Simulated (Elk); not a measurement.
Turning relativity up and down in Ta (bcc type)

```yaml
crystal:
  lattice:
    - [-1.66069, 1.66069, 1.66069]
    - [1.66069, -1.66069, 1.66069]
    - [1.66069, 1.66069, -1.66069]
  atoms:
    - { symbol: Ta, position: [0.00000, 0.00000, 0.00000] }
```

The cell is held at a set volume and isn't relaxed, so it needn't be at zero pressure.

Computed with Elk 11.2.3 (with local patches); functional PBE, with spin–orbit coupling. Settings: a Γ-centred 16×16×16 k mesh, Fermi–Dirac smearing of 0.082 eV, R·Kmax = 7.5, lmax = 8, sphere radii Ta 2.58 bohr, no spin polarisation. Methods: all-electron APW+lo with Dirac cores.

Elk adds spin–orbit coupling in a second variation, which leaves splittings of heavy p states low (gaps of thallium halides came out 0.2 eV above those of Dirac's equation). Elk's basis wasn't converged run by run.

The speed of light is multiplied by the factor in the first column at a fixed cell: 100 is the non-relativistic limit, and factors under 1 make relativity stronger than in nature. Core levels are depths below the Fermi level (valence top where gapped); d and s states are counted within 12 eV under the Fermi level.

```tsv
c/c0	N(EF), interpolated DOS (states/eV/atom)	Ta 4s (eV)	Ta 4p splitting (eV)	centre of filled d (eV)	filled s in the sphere (e)	sphere electrons − Z, Ta
1	1.57	533.9	62.97	-1.55	?	-1.892
1.5	1.59	482.7	24.57	-1.57	0.34	-1.849
2	1.62	467.3	13.25	-1.58	0.32	-1.832
100	1.67	448.9	0.01	-1.59	0.29	-1.809
```

(1) What belongs in the row "1", column "filled s in the sphere (e)"?

Answers

(1) 0.40.

Run times: 4 timed runs behind this needed 93 s to 1.8 min of wall time each, on one thread of Arm Neoverse V2. Launch command: `OMP_NUM_THREADS=1 elk`. The hosts were shared, so the times are rough.
